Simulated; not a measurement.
# Forms of Be₃Te₂Se: one energy to predict

Computed with an electronic-structure code, DFT PBE, scalar-relativistic, plane waves, PAW. All cells share a 420 eV cutoff and Γ-centred k meshes spaced about 0.3 Å⁻¹ or finer (0.25 for metals, 2π included). No spin polarisation.

All energies are static (0 K, no zero-point motion). Rows are sorted by volume; energies count from the lowest form computed. Coordination counts Se or Te atoms around Be (for each partner element, those within 1.25 times its shortest distance or 1.15 times the sum of covalent radii, where it is the nearest in units of that sum or under 1.3).

```
row    form    source  atoms  coordination  V (Å³/atom)  gap on mesh (eV)  ΔE (meV/atom)
  1  Cmc2_1  invented     12          Be 4         20.8              2.50              1
  2    Imm2  invented      6          Be 4         20.8              1.95              0
  3   I-4m2  invented      6          Be 4         20.9              2.04              7
  4  P6_3mc  invented     12          Be 4         20.9              2.05              ?
  5    P3m1  invented      6          Be 4         20.9              1.88             13
```

The cell of row 4:

```
Be Te Se
1.0
     3.88587    0.00000    0.00000
    -1.94294    3.36527    0.00000
     0.00000    0.00000   19.20445
Be Te Se
6 4 2
Cartesian
  0.0000 2.2435 2.2582
  0.0000 2.2435 15.1976
  1.9429 1.1218 18.5330
  1.9429 1.1218 11.8604
  0.0000 2.2435 8.9308
  1.9429 1.1218 5.5954
  0.0000 2.2435 12.7497
  1.9429 1.1218 16.0689
  0.0000 2.2435 6.4667
  1.9429 1.1218 3.1474
  0.0000 2.2435 0.0076
  1.9429 1.1218 9.6098
```

**Question.** How far above the lowest form does the open row lie?

**Answer.** 19 meV/atom, which puts it above row 5, the highest in the table. Counting Se or Te atoms around Be, row 4 and the lowest form (row 2) both have Be 4.

An observed structure of this formula, if there is one, may be missing.

Spin–orbit coupling, which can matter for Te, is left out. Kohn–Sham gaps at this level usually fall short of measured ones. The missing spin–orbit coupling can work the other way here. Cells relaxed within their symmetry can be saddle points. Some structure types and database cells were kept out of the candidates from the start, so a known form may be missing.

Wall times, where recorded: PBE cell relaxation (10 runs, 6 to 12 atoms), 8.2 s to 2.1 min each on one thread; PBE phonon run, 26 min on 3 threads. They ran on Intel Xeon 6975P-C (Granite Rapids). Launch command of the longest: `dft run input.yaml --threads 3 --pin off --max-ram 7680MiB --backend cpu --events-out ev --progress --plain --runs-dir out`. This isn't a like-for-like benchmark. The hosts were shared, so the times are rough. The program was a development build.
